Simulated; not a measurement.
zincblende-structured ThP

Computed with an electronic-structure code (plane waves, PAW, 420 eV cutoff): PBE, scalar-relativistic, no spin polarisation, 10×10×10 k-mesh, Gaussian smearing of 0.05 eV; PAW files: the program's generated set soft_2.

```xyz
2
Lattice="0.0000 3.2189 3.2189 3.2189 0.0000 3.2189 3.2189 3.2189 0.0000" Properties=species:S:1:pos:R:3 pbc="T T T"
Th    0.0000    0.0000    0.0000
P     1.6095    1.6095    1.6095
```

This is a trial structure; measured cells of the compound in the Crystallography Open Database are in space group Fm-3m (rock salt).

The geometry was relaxed with PBE and stays fixed; the gap of the first row includes a band path, the others are on their meshes. A negative pressure means that the level wants a smaller cell.

```tsv
level	k-mesh	gap (eV)	P (GPa)	f electrons (Löwdin)	rough cost (core-min)
PBE	10×10×10	metal	0.0	0.46	–
```

Question: What do the gap and the pressure become under PBE with spin–orbit coupling (10×10×10)?

Answer: Gap zero (metallic), pressure -0.2 GPa; cost of the order of 30 core-seconds.

Question: Give the gap and the pressure for LDA (10×10×10).

Answer: Gap zero (metallic), pressure -3.2 GPa; cost about 7 core-seconds.

Question: Give the gap and the pressure for r²SCAN (10×10×10, 500 eV).

Answer: Gap zero (metallic), pressure 0.3 GPa; cost roughly 18 core-seconds.

Question: What do the gap and the pressure become under HSE06 (6×6×6)?

Answer: Gap zero (metallic), pressure -0.4 GPa; cost about 110 core-seconds.

Question: What do the gap and the pressure become under PBEsol (10×10×10)?

Answer: Gap zero (metallic), pressure -2.1 GPa; cost of the order of 8 core-seconds.

**Why the levels differ.**

To first order a pressure P at this geometry moves the equilibrium volume by ΔV/V ≈ P/B0, with B0 = 68 GPa from PBE's equation of state: PBE with spin–orbit coupling −0.23/67.9 = −0.3 %, about 33.2 Å³/atom; r²SCAN 0.27/67.9 = +0.4 %, about 33.5 Å³/atom; PBEsol −2.13/67.9 = −3.1 %, about 32.3 Å³/atom; LDA −3.23/67.9 = −4.8 %, about 31.8 Å³/atom; HSE06 −0.39/67.9 = −0.6 %, about 33.2 Å³/atom (from 33.35). These are estimates, not relaxations.

The pressures rise from LDA over PBEsol to PBE. The gradient terms favour an uneven density and so weaken the binding; PBEsol's are smaller than PBE's, and LDA has none.

The cell is a metal with an odd number of electrons, and spin polarisation wasn't tried.

The hybrid's mesh is coarser. The hybrid's pressure is less tightly converged. Pressures are a third of the stress tensor's trace; costs are rough, on shared cores.

Hardware for the timed runs behind this: 2 threads of Arm Neoverse V1 (where recorded). Some hosts were shared, and the program was a development build.
